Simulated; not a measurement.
What a trial cell of Ba3Os relaxes into

The calculation used an electronic-structure code, DFT PBE, scalar-relativistic, plane waves, PAW. Cutoff 420 eV, Γ-centred k mesh, Gaussian smearing, no spin polarisation in the final step.

Ba3Os was placed on the anti-BiF3 (D0_3) structure type (Fm-3m, No. 225), with Os in place of Bi, Ba in place of F, at a guessed volume.

```
CELL_PARAMETERS angstrom
0.00000 4.16287 4.16287
4.16287 0.00000 4.16287
4.16287 4.16287 0.00000
ATOMIC_POSITIONS crystal
Ba 0.50000 0.50000 0.50000
Ba 0.25000 0.25000 0.25000
Ba 0.75000 0.75000 0.75000
Os 0.00000 0.00000 0.00000
```

Cell and atoms relax at zero pressure; the relaxation can't lower the symmetry of the start.

Energies over the elements count from the elements' standard structures at the same level, with no empirical corrections.

What does it relax into?

It keeps Fm-3m (No. 225). The result has the BiF3 (D0_3) structure. Conventional cell: a = 8.030 Å. Around Ba on Wyckoff site b (1 atom of the primitive cell) lie 8 Ba at 3.48 Å and 6 Os at 4.02 Å; around Ba on Wyckoff site c (2 atoms of the primitive cell) lie 4 Ba at 3.48 Å, 4 Os at 3.48 Å and 6 Ba at 4.02 Å; Os has 8 Ba at 3.48 Å and 6 Ba at 4.02 Å.

```xyz
4
Lattice="0.0000 4.0150 4.0150 4.0150 0.0000 4.0150 4.0150 4.0150 0.0000" Properties=species:S:1:pos:R:3 pbc="T T T"
Ba    4.0150    4.0150    4.0150
Ba    2.0075    2.0075    2.0075
Ba    6.0225    6.0225    6.0225
Os    0.0000    0.0000    0.0000
```

What are its volume, energy, density and gap?

The volume per atom is 32.36 Å³ and the density is 7.73 g/cm³. The energy over the elements is 0.74 eV/atom and the gap on the 10×10×10 mesh is 0 eV (a metal).

The final run used a 10×10×10 mesh on its 4-atom cell and 0.10 eV smearing. For metals, differences of a few meV/atom aren't resolved. Spin–orbit coupling is left out. A structure relaxed within its symmetry needn't be a true minimum. The steps took roughly 110 core-seconds in all.